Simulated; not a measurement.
# Relaxing AsF3

All numbers below come from DFT PBE, scalar-relativistic, plane waves, PAW. Cutoff 420 eV, Γ-centred k mesh, Gaussian smearing, no spin polarisation in the final step.

The start puts AsF3 on the anti-Li3N structure type (P6/mmm, No. 191), with As in place of N, F in place of Li, at a guessed volume.

```
As F
1.0
     4.09479    0.00000    0.00000
    -2.04740    3.54620    0.00000
     0.00000    0.00000    4.32163
As F
1 3
Direct
  0.00000 0.00000 0.00000
  0.00000 0.00000 0.50000
  0.33333 0.66667 0.00000
  0.66667 0.33333 0.00000
```

Steps on the 6×6×4 mesh (4 atoms). 6 of 6 steps are shown, and the free energy counts from the last. Trial steps that were taken back and renewals of the plane-wave basis can be among the rows.

| step | ΔF (meV/atom) | V (Å³/atom) | P (GPa) |
| --- | --- | --- | --- |
| 1 | 69.3 | 15.69 | -10.14 |
| 2 | -1.5 | 13.97 | -0.71 |
| 3 | -3.2 | 13.84 | 0.21 |
| 4 | 0.1 | 13.84 | -0.40 |
| 5 | -0.2 | 13.79 | 0.04 |
| 6 | 0.0 | 13.79 | 0.02 |

A final relaxation ran on a 6×6×6 mesh. The relaxed crystal, P6/mmm (No. 191):

```cif
data_structure
_symmetry_space_group_name_H-M 'P6/mmm'
_symmetry_Int_Tables_number 191
_cell_length_a 3.9436
_cell_length_b 3.9436
_cell_length_c 4.0931
_cell_angle_alpha 90.000
_cell_angle_beta 90.000
_cell_angle_gamma 120.000
_cell_volume 55.13
loop_
_atom_site_label
_atom_site_type_symbol
_atom_site_symmetry_multiplicity
_atom_site_Wyckoff_symbol
_atom_site_fract_x
_atom_site_fract_y
_atom_site_fract_z
_atom_site_occupancy
As1 As 1 a 0.00000 0.00000 0.00000 1
F1 F 1 b 0.00000 0.00000 0.50000 1
F2 F 2 c 0.33333 0.66667 0.00000 1
```

```yaml
Volume_per_atom: 13.78 Å³
Density: 3.97 g/cm³
Energy_over_the_elements: -1.741 eV/atom
Gap_on_the_6×6×6_mesh: 3.07 eV
```

The zero of energy is the elements' standard structures at the same level (F₂ as a molecule); no fitted shifts are applied.

The final run used a 6×6×6 mesh on its 4-atom cell and 0.02 eV smearing.

Symmetry constrained the relaxation, so the result can be a saddle point.

Cost: 3 runs of about 0.33 core-minutes in all, on Arm Neoverse V1 (shared hosts).